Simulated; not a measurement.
Free-standing sheet of LaSb, relaxed with PBE+D3(BJ):

```yaml
crystal:
  lattice:
    - [4.45130, 0.00000, 0.00000]
    - [0.00000, 4.45130, 0.00000]
    - [0.00000, 0.00000, 28.00000]
  periodic: [true, true, false]
  atoms:
    - { symbol: La, position: [0.00000, 0.00000, 0.49995] }
    - { symbol: Sb, position: [0.50000, 0.50000, 0.50005] }
```

All runs: unnamed code, plane waves and PAW. First level: PBE+D3(BJ), scalar-relativistic. Settings: cutoff 420 eV, Γ-centred mesh 10×10×1 on the computed 2-atom cell, Gaussian smearing of 0.10 eV; no spin polarisation. No periodic images along c.

* Band gap on the sampled k points: none (metal or semimetal)
* Work function: 3.38 eV

Task: What does PBE+D3(BJ) with spin-orbit coupling give at the same atoms (10×10×1 mesh, 420 eV)?

Result: Band gap on the sampled k points 0.22 eV; least direct gap 0.24 eV (nearly direct); ionisation potential from the Kohn-Sham band edge 3.44 eV; electron affinity from the Kohn-Sham band edge 3.23 eV.

Empty f levels come out too low without a Hubbard U and can form the conduction band's edge or flat bands above it. The sheet is a generated trial structure of the square type, which may not exist. Gaps are read on the k points sampled, so a band crossing between them can be missed.

Spin-orbit coupling opens a gap where bands touched or crossed without it.

Wall time of the runs with 2 atoms in the input: PBE+D3(BJ) single point, 38 s; PBE+D3(BJ) single point with spin-orbit coupling, 1.7 min. They ran on 2 threads of AMD EPYC 9R14 (Zen 4). Each time covers all that its run computed. The hosts were shared, so the times are rough. The program was a development build.
